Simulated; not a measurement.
Cu Kα1 powder pattern (kinematic, no thermal factors).
2θ (°) (relative intensity): 10.31 (11), 20.70 (8), 28.41 (7), 28.88 (2), 30.24 (100), 30.36 (7), 30.63 (2), 30.85 (49), 31.27 (48), 35.32 (2), 35.52 (21), 35.60 (11), 42.63 (6), 42.89 (2), 43.34 (2), 50.02 (21), 50.89 (43), 51.22 (2), 51.45 (40), 51.58 (1), 51.74 (4), 51.96 (1), 52.17 (20), 54.70 (3), 55.30 (2), 55.73 (2), 58.80 (2), 59.80 (2), 59.94 (12), 60.19 (11), 60.66 (13), 60.76 (7), 61.25 (13), 61.50 (6), 61.74 (12), 62.90 (4), 63.16 (1), 64.28 (2), 65.24 (2), 68.30 (2), 72.46 (1), 74.70 (2), 75.18 (10), 75.38 (6), 76.18 (1), 80.53 (1), 81.44 (4), 81.50 (1), 82.48 (5), 83.13 (4), 83.42 (5), 84.33 (2), 84.72 (5), 84.91 (2), 85.13 (2), 85.56 (2), 85.62 (2), 85.77 (2), 86.49 (2), 86.63 (2), 87.68 (2), 88.81 (2), 89.67 (1)

The pattern is computed from a structure relaxed with DFT PBE, scalar-relativistic, plane waves, PAW. No spin polarisation. Its elements are O, Ti, Zr.

Q: Give the structure.

A: Zr₂TiO₆.
Space group C2 (No. 5). a = 6.178 Å, b = 3.644 Å, c = 8.574 Å, α = 90.00°, β = 90.65°, γ = 90.00°
```csv
atom,site,symmetry,x,y,z
Zr,4c,1,0.6670,0.0097,0.6746
Ti,2a,2,0.5000,0.4230,0.0000
O,4c,1,0.6708,0.0194,0.9263
O,4c,1,0.3322,0.0045,0.5878
O,4c,1,0.4983,0.5028,0.2370
```

A pattern alone doesn't exclude other cells with like lines; this is the one computed.

The cell was found from a structure generator's guess, not taken from experiment.

Wall time of the runs with 9 atoms in the input, where recorded: PBE cell relaxation, 5.2 min; PBE single point, 7 min. They ran on one thread of Arm Neoverse V2. Launch command: `dft run input.yaml --threads 1 --pin off --max-ram 2560MiB --backend cpu --events-out ev --progress --plain --runs-dir out`. The times give a sense of scale, and aren't a controlled comparison. The hosts were shared, and the program was a development build.
